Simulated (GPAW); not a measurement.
Runs of GPAW 26.7.0 on CuO. Symmetry: P4_2/mmc, No. 131, tetragonal system. The conventional cell has a = 3.422 Å, b = 3.422 Å, c = 4.260 Å, α = 90.00°, β = 90.00°, γ = 90.00°. Cu (site symmetry mmm) is surrounded by 4 O at 2.02 Å. O (site symmetry -4m2) is surrounded by 4 Cu at 2.02 Å and 2 O at 2.13 Å. Measurements of this composition are mostly on another form, of space group No. 15.

```csv
potentials or basis,cutoff (eV),data set,gap on the mesh (eV),pressure (GPa)
"GPAW PAW data sets (gpaw-data 1.2.1), pw",800,-,none,-1.6
"SG15 ONCV 1.2, pw",1100,-,none,(a)
"PAW data sets generated in the run's folder for this functional, pw",800,-,none,-1.6
"JTH PAW 2.0, PBE, pw",800,"Cu jth, O jth",none,-3.3
```

Alike in all rows: task single point; level PBE; no spin polarisation; cell as given; k mesh 8 × 8 × 6; smearing fermi-dirac 0.05 eV.

**Question.** Estimate the missing entries.

**Answer.** (a) -2.6.

Caveats: the run has no spin polarisation; semilocal functionals often make such compounds metallic where correlation or magnetic order opens a gap, which also shifts bond lengths; with this Cu data set, volumes or pressures lay over 1.5 % or 2 GPa off other programs in two to four cells of ten (some runs); the program truncates these outside data sets (some runs).

A gap of «none» marks a metal or a gap under the smearing width.

The runs don't all hold the same shells in valence.

Run times: 4 timed runs behind this (PBE single point; inputs of 4 atoms) needed 2.4 to 4.8 min of wall time each, on one thread of Arm Neoverse V1 or Arm Neoverse V2. The hosts were shared with other jobs.
